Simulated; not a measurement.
A single layer of PtSe₂ after relaxation (a trial structure of the 1T type):

```
Pt Se
1.0
     3.70611    0.00000    0.00000
    -1.85305    3.20958    0.00000
     0.00000    0.00000   32.00000
Pt Se
1 2
Direct
  0.00000 0.00000 0.50000
  0.33333 0.66667 0.54141
  0.66667 0.33333 0.45859
```

Computed with DFT PBE+D3(BJ), scalar-relativistic, plane waves, PAW. Plane waves to 420 eV, a k mesh through Γ of 12×12×1 on the computed 3-atom cell and Gaussian smearing (0.02 eV); no spin polarisation. The sheet is isolated along c (Coulomb cut-off).

```yaml
Band_gap_on_the_sampled_k_points: 1.36 eV
Least_direct_gap: 1.58 eV
Ionisation_potential_from_the_Kohn-Sham_band_edge: 5.65 eV
Electron_affinity_from_the_Kohn-Sham_band_edge: 4.29 eV
Bader_charges_e: Pt1 0.12, Se2 -0.06, Se3 -0.06
```

Path Γ–M–K–Γ, 16 steps a segment, one row in 2; levels in eV from the Fermi level, bands counted among those of the PAW valence electrons:

```
k (1/Å) point band 23  band 24  band 25  band 26  band 27  band 28
  0.000      Γ    -1.37    -0.69    -0.69     2.27     2.27     3.81
  0.122           -1.29    -0.73    -0.69     1.97     2.20     3.96
  0.245           -1.10    -0.81    -0.70     1.34     2.05     4.33
  0.367           -0.97    -0.93    -0.81     0.79     1.91     4.75
  0.489           -1.32    -1.04    -1.00     0.69     1.86     4.83
  0.612           -1.90    -1.39    -1.22     0.97     1.88     4.40
  0.734           -2.48    -1.81    -1.54     1.34     1.94     4.11
  0.857           -2.82    -2.23    -1.92     1.62     1.99     4.00
  0.979      M    -2.65    -2.49    -2.17     1.72     2.01     3.98
  1.050           -2.85    -2.26    -2.15     1.71     1.92     4.04
  1.120           -2.95    -2.09    -2.01     1.68     1.71     4.21
  1.191           -3.00    -2.02    -1.81     1.46     1.63     4.46
  1.261           -3.02    -1.94    -1.68     1.22     1.55     4.76
  1.332           -3.00    -1.88    -1.60     1.05     1.45     5.03
  1.403           -3.00    -1.82    -1.57     0.97     1.33     5.23
  1.473           -3.00    -1.76    -1.60     0.99     1.21     5.33
  1.544      K    -3.00    -1.68    -1.68     1.08     1.08     5.35
  1.685           -2.93    -1.93    -1.43     0.89     1.35     5.33
  1.827           -2.65    -2.12    -1.15     0.80     1.53     5.35
  1.968           -2.18    -1.87    -0.91     0.83     1.45     5.44
  2.109           -1.60    -1.40    -0.79     1.04     1.16     5.52
  2.250           -1.05    -1.05    -0.81     0.97     1.42     4.99
  2.392           -1.04    -0.85    -0.74     1.25     1.86     4.47
  2.533           -1.27    -0.74    -0.69     1.89     2.17     4.01
  2.674      Γ    -1.37    -0.69    -0.69     2.27     2.27     3.81
```

Spin-orbit coupling is left out, which matters for the bands of heavy elements.

Cost: 1 run of about 1.1 core-minutes, on Intel Xeon Platinum 8488C (Sapphire Rapids) (shared hosts).